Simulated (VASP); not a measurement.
Runs of VASP 6.6.1 on CeN. The structure is cubic, space group Fm-3m (No. 225). The conventional cell has a = 5.011 Å, b = 5.011 Å, c = 5.011 Å, α = 90.00°, β = 90.00°, γ = 90.00°. Around Ce (site symmetry m-3m) lie 6 N at 2.51 Å. Around N (site symmetry m-3m) lie 6 Ce at 2.51 Å. The cell was built by a generator and isn't the measured one.

| level | potentials or basis | U | fixed moment (μB) | gap on the mesh (eV) | pressure (GPa) | moment (μB) |
| --- | --- | --- | --- | --- | --- | --- |
| PBE+U | VASP PAW PBE potentials, release 64 (Ce, N) | Ce f U = 5 eV | - | none | 4.3 | 0.00 |
| PBE+U | VASP PAW PBE potentials, release 64 (Ce, N) | Ce f U = 5 eV | 0 | - | 4.3 | 0.00 |
| PBE+U | VASP PAW PBE potentials, release 64 (Ce, N) | Ce f U = 8 eV | - | none | 4.6 | 0.06 |
| PBE+U | VASP PAW PBE potentials, release 64 (Ce, N) | Ce f U = 8 eV | 4 | - | (a) | 4.00 |
| LDA+U | VASP PAW LDA potentials, release 64 (Ce, N) | Ce f U = 4 eV | - | none | -3.8 | 0.00 |

Alike in all rows: task single point; spin collinear, ferromagnetic start; cell as given; k mesh 7 × 7 × 7; cutoff (eV) 520; smearing gaussian 0.05 eV.

Problem. Fill in the values left out.

Solution. (a) 24.5.

Caveats: the magnetic or orbital state may not be the lowest; spin-orbit coupling is left out, which moves the levels of the heavy elements; the total moment is fixed, so each spin has its own Fermi level (some runs); the moment is held away from its start (some runs).

A k mesh can miss the band edges, and the runs leave out spin-orbit coupling on Ce.

A gap of «none» marks a metal or a gap under the smearing width.

Wall time of the runs with 2 atoms in the input: LDA+U single point, 43 s; PBE+U single point (4 runs), 35 to 72 s each. They ran on one MPI rank of Intel Xeon Platinum 8488C (Sapphire Rapids). Launch command: `mpirun -np 1 vasp_std > vasp.out`. This isn't a like-for-like benchmark. The hosts were shared with other jobs, which can slow a run.
